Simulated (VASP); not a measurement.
Here is a VASP 6.6.1 calculation.

INCAR

```
  PREC = Normal
  ENCUT = 520
  EDIFF = 1E-4
  ISMEAR = 0
  SIGMA = 0.15
  LREAL = False
  LASPH = True
  NELM = 60
  ALGO = Fast
  ISIF = 3
  LWAVE = False
  LCHARG = False
  GGA = PE
  IBRION = 2
  NSW = 24
  EDIFFG = -0.08
```

File KPOINTS:

```
Automatic mesh
0
Gamma
  7 7 7
```

The input POSCAR:

```
SnGe
1.0
    0.0000000000      2.9710160000      3.8661236300
    2.0835081000      0.0000000000      3.8661236300
    2.0835081000      2.9710160000      0.0000000000
Sn Ge
1 1
Direct
    0.0000000000      0.0000000000      0.0000000000
    0.5000000000      0.5000000000      0.5000000000
```

Potentials or basis: VASP PAW PBE potentials, release 64 (Sn_d, Ge_d).

The run is started by

```sh
$ cat potpaw_PBE.64/Sn_d/POTCAR potpaw_PBE.64/Ge_d/POTCAR > POTCAR
$ mpirun -np 1 vasp_std > vasp.out
```

Problem. Predict the space group after relaxing (to 0.05 Å).

Solution. Fm-3m (No. 225).

Problem. Estimate the band gap on the k mesh.

Solution. None (metal or under the smearing width).

Problem. What does it give for the relaxed volume?

Solution. 24.26 Å³/atom.

Final structure:
```
Sn Ge
1.0
     0.00000    2.89617    2.90347
     2.88549    0.00000    2.90347
     2.88549    2.89617    0.00000
Sn Ge
1 1
Direct
  0.00000 0.00000 0.00000
  0.50000 0.50000 0.50000
```

Cost: the PBE cell relaxation behind this (2 atoms in its input) took 3.8 min (wall time) on one MPI rank of Intel Xeon Platinum 8488C (Sapphire Rapids). The host was shared with other jobs, which can slow a run.
